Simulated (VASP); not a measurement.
# Si12Ni2H (an interface model) in VASP: further runs, part 3 of 3

VASP 6.6.1. Earlier steps stand in the parts before.

### 5 Work function, PBE

INCAR reads:

```
ALGO = Normal ; DIPOL = 0.5 0.5 0.524
EDIFF = 1E-6 ; ENCUT = 520
GGA = PE ; IDIPOL = 3
ISIF = 2 ; ISMEAR = 1
KPAR = 2 ; LASPH = True
LCHARG = True ; LDIPOL = True
LREAL = False ; LVACPOTAV = True
LVHAR = True ; LWAVE = False
NELM = 120 ; PREC = Accurate
SIGMA = 0.1
```

KPOINTS reads:

```
k-points
0
Gamma
  3 3 1
```

POSCAR reads:

```
Si12Ni2H                                
1.0
    3.8668983000      0.0000000000      0.0000000000
   -1.9334491000      3.3488322000      0.0000000000
    0.0000000000      0.0000000000     30.6252887400
  Si              Ni              H             
    12     2     1
Direct
     0.0000000000000000    1.0000000000000000    0.2455131406694269
     0.6666669999999968    0.3333330000000032    0.2703659115307573
     0.6666669999999968    0.3333330000000032    0.3475174884459040
     0.3333330000000032    0.6666669999999968    0.3731412003215626
     0.3333330000000032    0.6666669999999968    0.4503467659076793
     0.0000000000000000    0.0000000000000000    0.4759275234675234
     0.0000000000000000    0.0000000000000000    0.5532690995469000
     0.6666669999999968    0.3333330000000032    0.5785491025012949
     0.6666669999999968    0.3333330000000032    0.6554895849893373
     0.0000000000000000    0.0000000000000000    0.7003706429932611
     0.3333340000000007    0.6666659999999993    0.7564083968943685
     0.6666669999999968    0.3333330000000032    0.8011469572597838
     0.3333340000000007    0.6666659999999993    0.6808622867550829
     1.0000000000000000    0.0000000000000000    0.7776388866660061
     0.0000000000000000    0.0000000000000000    0.1963823420511047
```

Potentials or basis: VASP PAW PBE potentials, release 64 (Si, Ni, H).

Run with:

```
$ cat potpaw_PBE.64/Si/POTCAR potpaw_PBE.64/Ni/POTCAR potpaw_PBE.64/H/POTCAR > POTCAR
$ mpirun -np 4 vasp_std > vasp.out
```

OUTCAR:

```text
EDIFF = 1E-6
   ENCUT = 520
   GGA = PE
   ISIF = 2
   ISMEAR = 1
   LASPH = True
   LREAL = False
   NELM = 120
   PREC = Accurate

 ion  position               nearest neighbor table
   1  0.000  0.000  0.246-  15 1.50   2 2.36   2 2.36   2 2.36
   2  0.667  0.333  0.270-   1 2.36   1 2.36   1 2.36   3 2.36
   3  0.667  0.333  0.348-   2 2.36   4 2.37   4 2.37   4 2.37
   4  0.333  0.667  0.373-   5 2.36   3 2.37   3 2.37   3 2.37
   5  0.333  0.667  0.450-   4 2.36   6 2.37   6 2.37   6 2.37
   6  0.000  0.000  0.476-   5 2.37   5 2.37   5 2.37   7 2.37
   7  0.000  0.000  0.553-   8 2.36   8 2.36   8 2.36   6 2.37
   8  0.667  0.333  0.579-   9 2.36   7 2.36   7 2.36   7 2.36
   9  0.667  0.333  0.655-   8 2.36  13 2.36  13 2.36  13 2.36  10 2.62  10 2.62  10 2.62
  10  0.000  0.000  0.700-  13 2.31  13 2.31  13 2.31  14 2.37   9 2.62   9 2.62   9 2.62  11 2.82
                            11 2.82  11 2.82
  11  0.333  0.667  0.756-  13 2.31  14 2.33  14 2.33  14 2.33  12 2.62  12 2.62  12 2.62  10 2.82
                            10 2.82  10 2.82
  12  0.667  0.333  0.801-  14 2.35  14 2.35  14 2.35  11 2.62  11 2.62  11 2.62
  13  0.333  0.667  0.681-  10 2.31  10 2.31  10 2.31  11 2.31   9 2.36   9 2.36   9 2.36
  14  0.000  0.000  0.778-  11 2.33  11 2.33  11 2.33  12 2.35  12 2.35  12 2.35  10 2.37
  15  0.000  0.000  0.196-   1 1.50

[... 342 lines left out ...]
  Total       -0.1266768     -0.1266768      0.7934868     -0.0000000      0.0000000     -0.0000000
  in kB       -0.5117659     -0.5117659      3.2056341     -0.0000000      0.0000000     -0.0000000
  external PRESSURE =       0.7273674 kB  Pullay stress =       0.0000000 kB

 VOLUME and BASIS-vectors are now :
 -----------------------------------------------------------------------------
  energy-cutoff  :      520.00
  volume of cell :      396.59
      direct lattice vectors                 reciprocal lattice vectors
     3.866898300  0.000000000  0.000000000     0.258605198  0.149305775  0.000000000
    -1.933449100  3.348832200  0.000000000     0.000000000  0.298611558  0.000000000
     0.000000000  0.000000000 30.625288740     0.000000000  0.000000000  0.032652753

 POSITION                                       TOTAL-FORCE (eV/Angst)
 -----------------------------------------------------------------------------------
      0.00000      0.00000      7.51891        -0.000000      0.000000      0.125335
      1.93345      1.11628      8.28003        -0.000000     -0.000000     -0.030347
      1.93345      1.11628     10.64282         0.000000     -0.000000      0.039462
     -0.00000      2.23256     11.42756         0.000000     -0.000000     -0.073814
     -0.00000      2.23256     13.79200         0.000000     -0.000000      0.037232
      0.00000      0.00000     14.57542         0.000000     -0.000000     -0.042003
      0.00000      0.00000     16.94403         0.000000     -0.000000      0.063434
      1.93345      1.11628     17.71823        -0.000000      0.000000     -0.001919
      1.93345      1.11628     20.07456         0.000000     -0.000000     -0.594057
      0.00000      0.00000     21.44905         0.000000     -0.000000     -0.320908
      0.00000      2.23255     23.16523        -0.000000      0.000000      0.082383
      1.93345      1.11628     24.53536        -0.000000      0.000000      0.460163
      0.00000      2.23255     20.85160         0.000000     -0.000000      0.194878
      0.00000      0.00000     23.81542        -0.000000      0.000000      0.043750
      0.00000      0.00000      6.01427         0.000000     -0.000000      0.016412
 -----------------------------------------------------------------------------------
    total drift:                               -0.000297      0.000172      0.002712

  FREE ENERGIE OF THE ION-ELECTRON SYSTEM (eV)
  ---------------------------------------------------
  free  energy   TOTEN  =       -78.8032954651 eV

  energy  without entropy=      -78.8025212490  energy(sigma->0) =      -78.80303739

 vacuum level on the upper side and lower side of the slab         7.376         7.067
```

stdout:

```text
POSCAR found type information on POSCAR SiNiH
 POSCAR found :  3 types and      15 ions
 scaLAPACK will be used
 LDA part: xc-table for (Slater+PW92), standard interpolation
 POSCAR, INCAR and KPOINTS ok, starting setup
 FFT: planning ... GRIDC
 FFT: planning ... GRID_SOFT
 FFT: planning ... GRID
 WAVECAR not read
 entering main loop
 -----------------------------------------------------------------------------
|                                                                             |
|           W    W    AA    RRRRR   N    N  II  N    N   GGGG   !!!           |
|           W    W   A  A   R    R  NN   N  II  NN   N  G    G  !!!           |
|           W    W  A    A  R    R  N N  N  II  N N  N  G       !!!           |
|           W WW W  AAAAAA  RRRRR   N  N N  II  N  N N  G  GGG   !            |
|           WW  WW  A    A  R   R   N   NN  II  N   NN  G    G                |
|           W    W  A    A  R    R  N    N  II  N    N   GGGG   !!!           |
|                                                                             |
|     Did not find any points to average over, which means that no vacuum     |
|     field-free region was found. Please increase the size of  your cell     |
|     in the dimension of the dipole correction to obtain accurate            |
|     workfunction values.                                                    |
|                                                                             |
 -----------------------------------------------------------------------------
```

Wall time 2.3 min (4 MPI ranks of Intel Xeon Platinum 8488C (Sapphire Rapids), shared host); peak memory 0.35 GiB.

What came out:

```
Free energy                     : -78.8033 eV
Largest force                   : 0.594 eV/Å
Band gap on the k mesh          : none (metal or under the smearing width)
Work function of the upper face : 4.95 eV
Work function of the lower face : 4.64 eV
```

Forces on the atoms (eV/Å):
```
Si   0.000  0.000  0.125
Si   0.000  0.000 -0.030
Si   0.000  0.000  0.039
Si   0.000  0.000 -0.074
Si   0.000  0.000  0.037
Si   0.000  0.000 -0.042
Si   0.000  0.000  0.063
Si   0.000  0.000 -0.002
Si   0.000  0.000 -0.594
Si   0.000  0.000 -0.321
Si   0.000  0.000  0.082
Si   0.000  0.000  0.460
Ni   0.000  0.000  0.195
Ni   0.000  0.000  0.044
H    0.000  0.000  0.016
```

Caveat: the k mesh is coarse (spacing up to 0.63 Å⁻¹), so the values aren't converged. Spin polarisation is off, so any magnetic state and its effect on volume and gap are missing.

### 6 Work function, PBE

INCAR reads:

```
ALGO = Normal ; EDIFF = 1E-6
ENCUT = 520 ; GGA = PE
ISIF = 2 ; ISMEAR = 1
KPAR = 4 ; LASPH = True
LCHARG = True ; LREAL = False
LVACPOTAV = True ; LVHAR = True
LWAVE = False ; NELM = 120
PREC = Accurate ; SIGMA = 0.1
```

KPOINTS reads:

```
k-points
0
Gamma
  10 10 1
```

POSCAR is that of step 5.

Potentials or basis: VASP PAW PBE potentials, release 64 (Si, Ni, H).

Run with:

```
$ cat potpaw_PBE.64/Si/POTCAR potpaw_PBE.64/Ni/POTCAR potpaw_PBE.64/H/POTCAR > POTCAR
$ mpirun -np 4 vasp_std > vasp.out
```

OUTCAR:

```text
EDIFF = 1E-6
   ENCUT = 520
   GGA = PE
   ISIF = 2
   ISMEAR = 1
   LASPH = True
   LREAL = False
   NELM = 120
   PREC = Accurate

 ion  position               nearest neighbor table
   1  0.000  0.000  0.246-  15 1.50   2 2.36   2 2.36   2 2.36
   2  0.667  0.333  0.270-   1 2.36   1 2.36   1 2.36   3 2.36
   3  0.667  0.333  0.348-   2 2.36   4 2.37   4 2.37   4 2.37
[... 864 lines left out ...]
 -----------------------------------------------------------------------------
  energy-cutoff  :      520.00
  volume of cell :      396.59
      direct lattice vectors                 reciprocal lattice vectors
     3.866898300  0.000000000  0.000000000     0.258605198  0.149305775  0.000000000
    -1.933449100  3.348832200  0.000000000     0.000000000  0.298611558  0.000000000
     0.000000000  0.000000000 30.625288740     0.000000000  0.000000000  0.032652753

 POSITION                                       TOTAL-FORCE (eV/Angst)
 -----------------------------------------------------------------------------------
      0.00000      0.00000      7.51891         0.000000     -0.000000     -0.014461
      1.93345      1.11628      8.28003        -0.000000      0.000000     -0.015512
      1.93345      1.11628     10.64282         0.000000     -0.000000     -0.019290
     -0.00000      2.23256     11.42756        -0.000000     -0.000000      0.002016
     -0.00000      2.23256     13.79200        -0.000000     -0.000000     -0.005314
      0.00000      0.00000     14.57542         0.000000     -0.000000      0.003478
      0.00000      0.00000     16.94403         0.000000     -0.000000      0.013336
      1.93345      1.11628     17.71823         0.000000     -0.000000      0.005706
      1.93345      1.11628     20.07456         0.000000     -0.000000      0.000514
      0.00000      0.00000     21.44905         0.000000     -0.000000     -0.001501
      0.00000      2.23255     23.16523         0.000000     -0.000000      0.001066
      1.93345      1.11628     24.53536         0.000000     -0.000000      0.008031
      0.00000      2.23255     20.85160        -0.000000      0.000000      0.005291
      0.00000      0.00000     23.81542        -0.000000      0.000000      0.005753
      0.00000      0.00000      6.01427         0.000000     -0.000000      0.010886
 -----------------------------------------------------------------------------------
    total drift:                               -0.000296      0.000171      0.000824

  FREE ENERGIE OF THE ION-ELECTRON SYSTEM (eV)
  ---------------------------------------------------
  free  energy   TOTEN  =       -80.2304174698 eV

  energy  without entropy=      -80.2303504356  energy(sigma->0) =      -80.23039513
```

OSZICAR:

```text
N       E                     dE             d eps       ncg     rms          rms(c)
DAV:   1     0.374013977301E+03    0.37401E+03   -0.26204E+04  1176   0.136E+03
DAV:   2    -0.436671951500E+02   -0.41768E+03   -0.40375E+03  1294   0.279E+02
DAV:   3    -0.833255478270E+02   -0.39658E+02   -0.38787E+02  1440   0.974E+01
[... 30 lines left out ...]
DAV:  34    -0.802304081113E+02   -0.44581E-05   -0.59950E-07   704   0.631E-03    0.389E-03
DAV:  35    -0.802304113334E+02   -0.32221E-05   -0.30073E-07   720   0.330E-03    0.282E-03
DAV:  36    -0.802304151364E+02   -0.38031E-05   -0.44615E-07   732   0.709E-03    0.672E-03
DAV:  37    -0.802304166459E+02   -0.15095E-05   -0.16459E-07   702   0.307E-03    0.206E-03
DAV:  38    -0.802304174698E+02   -0.82389E-06   -0.75768E-08   662   0.190E-03
   1 F= -.80230417E+02 E0= -.80230395E+02  d E =-.670342E-04
```

Run time: 3.3 min. Hardware: 4 MPI ranks of Intel Xeon Platinum 8488C (Sapphire Rapids), shared host; peak memory 0.58 GiB.

What came out:

```
Free energy            : -80.2304 eV
Pressure               : -0.3 GPa
Largest force          : 0.019 eV/Å
Band gap on the k mesh : none (metal or under the smearing width)
```

Forces on the atoms (eV/Å):
```
Si   0.000  0.000 -0.014
Si   0.000  0.000 -0.016
Si   0.000  0.000 -0.019
Si   0.000  0.000  0.002
Si   0.000  0.000 -0.005
Si   0.000  0.000  0.003
Si   0.000  0.000  0.013
Si   0.000  0.000  0.006
Si   0.000  0.000  0.001
Si   0.000  0.000 -0.002
Si   0.000  0.000  0.001
Si   0.000  0.000  0.008
Ni   0.000  0.000  0.005
Ni   0.000  0.000  0.006
H    0.000  0.000  0.011
```

Stress tensor (GPa, compression positive):
```
-0.57  0.00  0.00
 0.00 -0.57  0.00
 0.00  0.00  0.14
```

Levels at points of the mesh, in eV from the Fermi level:
```csv
k point,band 32,band 33,band 34,band 35,band 36,band 37,band 38,band 39
"(0.00, 0.00, 0.00)",0.17,0.25,1.18,1.31,1.53,1.54,1.54,1.78
"(0.50, 0.00, 0.00)",-1.80,-1.62,-1.42,-0.69,0.54,0.66,0.93,0.99
```

Spin polarisation is off, so any magnetic state and its effect on volume and gap are missing.

### 7 Summary

| level | k mesh | dipole correction | mesh quality | gap on the mesh (eV) | largest force (eV/Å) | work function (eV) |
| --- | --- | --- | --- | --- | --- | --- |
| PBE | 10 × 10 × 1 | yes | not flagged | none | 0.02 | 4.75 |
| PBE+D3(BJ) | 10 × 10 × 1 | yes | not flagged | none | 0.11 | 4.75 |
| PBE | 15 × 15 × 1 | yes | not flagged | none | 0.07 | 4.77 |
| PBE | 3 × 3 × 1 | yes | coarse | none | 0.59 | 4.95 |
| PBE | 10 × 10 × 1 | no | not flagged | none | 0.02 | - |

Alike in all rows: task work function; potentials or basis VASP PAW PBE potentials, release 64 (Si, Ni, H); no spin polarisation; cell as given; cutoff (eV) 520; smearing methfessel-paxton 0.1 eV.

Caveats: some runs use coarse meshes.

Total energies depend on the potentials used, so only differences within one code and one set of settings carry meaning.
